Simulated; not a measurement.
Input

```yaml
crystal:
  lattice:
    - [2.8932718364, 0.0, 0.0]
    - [0.0, 2.8932718364, 0.0]
    - [0.0, 0.0, 2.8932718364]
  atoms:
    - { symbol: Fe, position: [0.0, 0.0, 0.0], spin: -2.213 }
    - { symbol: Fe, position: [0.5, 0.5, 0.5], spin: -2.213 }
hamiltonian:
  xc: revpbe
  pseudopotentials:
    kind: paw
    paw:
      Fe: "pseudopotentials/Fe.paw"
basis:
  ecutwfc: 420
  fft_grid_basis: typed
kpoints:
  mp_grid: { grid: [18, 18, 18], shift: [0, 0, 0] }
magnetization:
  spin_polarized: true
scf:
  occupations: { method: fermi_dirac, width: 0.05 }
output:
  stress: true
```

Terminal output

```
Engine: dft, x86_64-unknown-linux-gnu
Pseudopotentials: kind: paw
Pseudopotential: Fe, paw, valence charge 16, recommended cutoff 420 eV (normal) 
Functional definition: revPBE
  parameter kappa = 1.245
  parameter beta = 0.06672455060314922
  exchange = pbe_x(kappa = kappa, mu = beta*pi^2/3)
  correlation = pbe_c(beta = beta)
Crystal: 2 atoms, lattice volume = 24.220 Å³
Basis set: ecut = 420 eV, 461 PW (Γ)
Bands: 23, of which v1, the nominal top of the filled ones, is band 16 counted from 1 (15 counted from 0)
Symmetry: 96 space group operations
Space group: Im-3m (ITA 229), of the structure as read, at distance tolerance 2.9e-5 Å
Magnetic group: BNS 229.140 (UNI 1642), of the structure as read, at distance tolerance 2.9e-5 Å
k-points: 220 of 5832
Non-local potential: Fe, projectors of the file, l = 0: 3, l = 1: 2, l = 2: 3, l = 3: 1
PAW form: soft (Blöchl's): semilocal exchange-correlation on the pseudo side does not see the compensation charge
PAW frozen core: Fe, regenerated for the run's functional, and the local potential with it (the file was generated under x = pbe(κ = 0.804, μ = 0.2195149727645171), c = pbe(β = 0.06672455060314922))
PAW one-centre angular grid: Fe, 590 points (default); XC on 64 Gauss nodes
Initial density: superposition of atomic densities (chi_scale 0.1, normalization cell)
Starting moments: Σ|m| = 4.426 μB on 2 of 2 sites
Initial wavefunctions: pseudopotential atomic-orbital guess
Functional: x = revpbe(κ = 1.245, μ = 0.2195149727645171), c = pbe(β = 0.06672455060314922)
SCF iter   1: F=—  HF=-8967.692854 eV  |F-HF|=—  |Δ(HF+E_count)|=         —  Δρ=9.15e-2 (↑9.15e-2 ↓3.27e-2)  dr2=2.25e0  dr2_m=2.90e-1  M=-4.335 μB ∫|m|=4.416 μB  β_m=0.30  ethr=3.10e-3  ⟨swp⟩=4.7  Hψ=37277  notcnv=0
Mixer restart at iter 1: flushing history
SCF iter   2: F=—  HF=-8966.972656 eV  |F-HF|=—  |Δ(HF+E_count)|=   7.20e-1  Δρ=5.70e-2 (↑5.70e-2 ↓2.25e-2)  dr2=2.59e-1  dr2_m=3.41e-1  M=-4.489 μB ∫|m|=4.629 μB  β_m=0.43  ethr=3.10e-3  ⟨swp⟩=2.4  Hψ=18128  notcnv=0  defer=511
SCF iter   3: F=—  HF=-8967.410305 eV  |F-HF|=—  |Δ(HF+E_count)|=   4.38e-1  Δρ=2.57e-2 (↑2.57e-2 ↓2.49e-2)  dr2=3.99e-3  dr2_m=1.39e-1  M=-4.568 μB ∫|m|=4.781 μB  β_m=0.66  ethr=8.10e-4  ⟨swp⟩=2.0  Hψ=13147  notcnv=0  defer=511
SCF iter   4: F=—  HF=-8967.768077 eV  |F-HF|=—  |Δ(HF+E_count)|=   3.58e-1  Δρ=1.63e-2 (↑1.83e-3 ↓1.63e-2)  dr2=4.41e-2  dr2_m=1.56e-2  M=-4.642 μB ∫|m|=4.917 μB  β_m=0.83  ethr=1.25e-5  ⟨swp⟩=2.5  Hψ=21678  notcnv=0  defer=511
SCF iter   5: F=—  HF=-8967.781737 eV  |F-HF|=—  |Δ(HF+E_count)|=   1.37e-2  Δρ=6.82e-3 (↑1.37e-3 ↓6.82e-3)  dr2=7.13e-3  dr2_m=2.87e-3  M=-4.576 μB ∫|m|=4.870 μB  β_m=0.72  ethr=1.25e-5  ⟨swp⟩=2.3  Hψ=21768  notcnv=0  defer=508
SCF iter   6: F=—  HF=-8967.780652 eV  |F-HF|=—  |Δ(HF+E_count)|=   1.08e-3  Δρ=1.22e-3 (↑3.73e-4 ↓1.22e-3)  dr2=2.02e-4  dr2_m=1.02e-4  M=-4.588 μB ∫|m|=4.883 μB  β_m=0.86  ethr=1.25e-5  ⟨swp⟩=2.2  Hψ=16929  notcnv=0  defer=510
SCF iter   7: F=—  HF=-8967.780623 eV  |F-HF|=—  |Δ(HF+E_count)|=   2.97e-5  Δρ=1.05e-4 (↑4.98e-5 ↓1.05e-4)  dr2=1.04e-6  dr2_m=1.11e-6  M=-4.589 μB ∫|m|=4.887 μB  β_m=0.93  ethr=6.32e-7  ⟨swp⟩=2.1  Hψ=15070  notcnv=0  defer=514
SCF iter   8: F=—  HF=-8967.780623 eV  |F-HF|=—  |Δ(HF+E_count)|=   4.05e-7  Δρ=3.76e-5 (↑1.04e-5 ↓3.76e-5)  dr2=2.91e-7  dr2_m=6.99e-8  M=-4.589 μB ∫|m|=4.887 μB  β_m=0.93  ethr=3.26e-9  ⟨swp⟩=2.1  Hψ=14493  notcnv=0  defer=514
SCF iter   9: F=—  HF=-8967.780623 eV  |F-HF|=—  |Δ(HF+E_count)|=   4.81e-8  Δρ=5.43e-6 (↑1.63e-6 ↓5.43e-6)  dr2=7.11e-9  dr2_m=1.22e-9  M=-4.589 μB ∫|m|=4.887 μB  β_m=0.96  ethr=9.08e-10  ⟨swp⟩=2.2  Hψ=12467  notcnv=0  defer=514
SCF iter  10: F=-8967.780623 eV  HF=-8967.780623 eV  |F-HF|=2.18e-10  |Δ(HF+E_count)|=  3.57e-10  Δρ=8.72e-7 (↑3.75e-7 ↓8.72e-7)  dr2=2.71e-10  dr2_m=2.00e-11  M=-4.589 μB ∫|m|=4.887 μB  ethr=2.22e-11  ⟨swp⟩=1.8  Hψ=29602  notcnv=0
SCF 1 converged in 10 iterations: F = -8967.780623 eV  dr2 = 2.71e-10
SCF converged after 10 iterations
Magnetization: -4.5890 μB (13.7055 up, 18.2945 down)
Absolute magnetization: 4.8873 μB (∫|ρ↑−ρ↓|, with the PAW one-centre terms)
Spin contamination: 0.0953 ħ² per cell (⟨S²⟩ above its minimum at these occupations)
Per-site moments (μB) at R_I (Å): [(-2.3608816241990467, 1.0335793505302875), (-2.3608816241990467, 1.0335793505302875)]
Free energy (F): -8967.780623 eV
Harris-Foulkes:  -8967.780623 eV  (|F-HF|=2.18e-10)
Internal energy: -8967.763155 eV  (E = F + TS)
E sigma→0 (E₀):  -8967.771889 eV
Entropy (-TS):   -0.017468 eV (-8.734 meV/atom)
Fermi energy:    17.172610 eV
--- Per-component energies (eV) ---
  E_band       = -462.407675
  E_kinetic    = 696.944694
  E_local      = -4284.634023  (includes V_loc(G=0)·N_el)
  E_nonlocal   = 438.006002
  E_hartree    = 1793.802655
  E_xc         = -234.554622
  E_vxc        = -301.593697  (∫ρ·V_xc dr)
  E_paw        = -2740.524353  (= ΣΔE_a)
  E_vpaw       = -598.739257  (= ΣTr[D̂ρ^β])
  E_aug_tail   = 0.001891  (compensation charges beyond the density's cutoff)
  E_ewald      = -4636.736767
  E_core_change = -0.068632  (= ΣΔE_core)
  E_smearing   = -0.017468  (= −TS)
  E_closure    = 0.000000  (closes the sum)
  Σ components = -8967.780623   (vs F -8967.780623, Δ=0.00e0)
--- Stress (GPa, compression-positive) ---
       -6.453318       0.000000       0.000000
        0.000000      -6.453318       0.000000
       -0.000000       0.000000      -6.453318
  P = ⅓ Tr σ = -6.4533 GPa (-64.533 kbar)
```

Cost: a run of the revPBE equation of state behind this (2 atoms in its input) took 4 s of wall time on 4 threads (processor not recorded). The program was a development build.
